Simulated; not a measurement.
**Eigenvalues along a path: C (flat honeycomb layer)**

```yaml
crystal:
  lattice:
    - [2.46651, 0.00000, 0.00000]
    - [-1.23326, 2.13606, 0.00000]
    - [0.00000, 0.00000, 16.00000]
  atoms:
    - { symbol: C, position: [0.33333, 0.66667, 0.50000] }
    - { symbol: C, position: [0.66667, 0.33333, 0.50000] }
```

The layer was relaxed from a prototype, whose stability wasn't tested.

Level of theory: DFT with PBE, scalar-relativistic, in the program; a Γ-centred 21×21×1 k mesh, Fermi–Dirac smearing of 0.05 eV, no spin polarisation. LAPW: all electrons, basis error target 1 meV/atom.

Path points, in fractions of the reciprocal vectors: Γ (0.000, 0.000, 0.000), M (0.500, 0.000, 0.000), K (0.333, 0.333, 0.000). Levels in eV from the Fermi level; bands 3 to 8, counted from the lowest band of the run. The gap is zero.

```
# k(1/Å) point b3 b4 b5 b6 b7 b8
0.000 Γ -19.52 -7.61 -3.06 -3.06 3.25 4.12
0.210 - -19.40 -7.47 -3.54 -3.31 3.42 4.28
0.420 - -19.04 -7.04 -4.81 -3.94 3.91 4.78
0.630 - -18.44 -6.51 -6.34 -4.69 4.73 5.60
0.840 - -17.61 -8.38 -5.40 -5.38 5.87 6.19
1.051 - -16.56 -10.26 -5.96 -4.22 4.26 7.29
1.261 - -15.33 -12.02 -6.31 -3.01 2.52 7.42
1.471 M -14.28 -13.24 -6.43 -2.36 1.68 7.36
1.592 - -14.25 -13.21 -6.61 -2.31 1.67 7.60
1.713 - -14.14 -13.11 -7.10 -2.16 1.62 8.29
1.835 - -13.97 -12.94 -7.83 -1.92 1.53 9.31
1.956 - -13.73 -12.73 -8.67 -1.58 1.35 10.54
2.077 - -13.42 -12.51 -9.54 -1.15 1.05 11.00
2.199 - -13.05 -12.37 -10.27 -0.62 0.60 10.71
2.320 K -12.60 -12.60 -10.56 0.00 0.00 10.61
2.562 - -14.04 -11.52 -9.87 -1.50 1.49 10.74
2.805 - -15.62 -10.18 -8.62 -3.14 3.29 8.67
3.048 - -16.99 -8.62 -7.17 -4.66 5.31 6.74
3.290 - -18.08 -6.90 -5.92 -5.69 5.22 6.09
3.533 - -18.88 -6.85 -5.15 -4.35 4.13 5.00
3.776 - -19.36 -7.42 -3.68 -3.40 3.47 4.34
4.018 Γ -19.52 -7.61 -3.06 -3.06 3.25 4.12
```

Run time: the run behind this (2 atoms in its input) took 61 s of wall time on one thread of Intel Xeon Platinum 8259CL (Skylake/Cascade Lake), with a peak memory of 0.86 GiB. Command: `dft run input.yaml --threads 1 --pin off --max-ram 3584MiB --backend cpu --events-out ev --progress --plain --runs-dir out`. The host was shared, and the program was a development build.
